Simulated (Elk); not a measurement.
Structural energies of virtual metals along a row

Elk 11.2.3 (with local patches), all-electron APW+lo under LDA, scalar-relativistic bands without spin–orbit coupling, R·Kmax = 7.5, k spacing 0.17 Å⁻¹, smearing 0.05 to 0.08 eV. Each row is a metal of one kind of atom with the nuclear charge Z (fractional values are virtual atoms), in bcc, fcc and hcp (c/a = 1.62) at the volume given, which was set and not relaxed, so trends mix Z with V. N(EF) comes from the interpolated density of states. Spin is left out. Energies are extrapolated to zero smearing and carry up to 10 meV/atom of mesh noise.

| Z | V (Å³/atom) | fcc − bcc (meV/atom) | hcp − bcc (meV/atom) | N(EF) bcc (states/eV) | sphere radius (bohr) |
| --- | --- | --- | --- | --- | --- |
| 71.98 | 21.33 | -93 | -159 | 1.79 | 2.60 |
| 72.46 | 20.61 | 28 | 50 | 1.83 | 2.60 |
| 73.35 | 17.56 | 418 | 508 | 1.03 | 2.55 |
| 73.95 | 17.07 | 472 | ? | 0.42 | 2.52 |
| 74.32 | 15.76 | 244 | ? | 0.74 | 2.46 |
| 76.48 | 12.66 | -956 | ? | 1.40 | 2.28 |
| 82.19 | 31.93 | -26 | -25 | 0.64 | 2.60 |

**Question.** Fill in "hcp − bcc (meV/atom)" for the row "76.48".

**Answer.** -986.

**Question.** Give the missing entry: row "73.95", column "hcp − bcc (meV/atom)".

**Answer.** 555.

**Question.** What belongs in the row "74.32", column "hcp − bcc (meV/atom)"?

**Answer.** 322.

Run times: 21 timed runs behind this took 24 s to 2.1 min of wall time each (median 50 s), on one thread of Arm Neoverse N1. Launch command: `OMP_NUM_THREADS=1 elk`. The hosts were shared, so the times are rough.
